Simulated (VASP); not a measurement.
A run of VASP 6.6.1:

POSCAR

```
GeS
1.0
    3.7241100000      0.0000000000      0.0000000000
   -1.8620500000      3.2251700000      0.0000000000
    0.0000000000      0.0000000000      6.7807800000
Ge S
2 2
Direct
    0.6666700000      0.3333300000      0.2500000000
    0.3333300000      0.6666700000      0.7500000000
    0.0000000000      0.0000000000      0.5000000000
    0.0000000000      0.0000000000      0.0000000000
```

Contents of INCAR.step1:

```
SYSTEM = GeS
PREC = Accurate ; ENCUT = 520
EDIFF = 1E-5 ; ISMEAR = -1
SIGMA = 0.05 ; LREAL = .False.
LASPH = .True. ; NELM = 60
ALGO = Normal ; ISIF = 2
LWAVE = .True. ; LCHARG = .False.
GGA = PE
```

INCAR.step2

```
SYSTEM = GeS
PREC = Accurate ; ENCUT = 520
EDIFF = 1E-7 ; ISMEAR = -1
SIGMA = 0.05 ; LREAL = .False.
LASPH = .True. ; NELM = 60
ALGO = Normal ; ISIF = 2
LWAVE = .False. ; LCHARG = .False.
GGA = PE ; LHFCALC = .True.
HFSCREEN = 0.2 ; AEXX = 0.2
PRECFOCK = Fast ; ISTART = 1
```

Contents of KPOINTS:

```
Automatic mesh
0
Gamma
  4 4 2
  0 0 0
```

Potentials or basis: VASP PAW PBE potentials, release 64 (Ge_d, S).

Run with:

```console
$ cat potpaw_PBE.64/Ge_d/POTCAR potpaw_PBE.64/S/POTCAR > POTCAR
$ cp INCAR.step1 INCAR
$ mpirun -np 1 vasp_std > vasp.out
$ cp INCAR.step2 INCAR
$ mpirun -np 1 vasp_std > vasp.out
```

Hardware: 1 thread of AMD EPYC 7R13 Processor (Zen 3), with other jobs on the host.

Estimate the wall time of this run.

It took 22 min on 1 thread of AMD EPYC 7R13 Processor (Zen 3) (shared host), peak memory 0.28 GiB. Counts: scf iterations 13, k points 14.
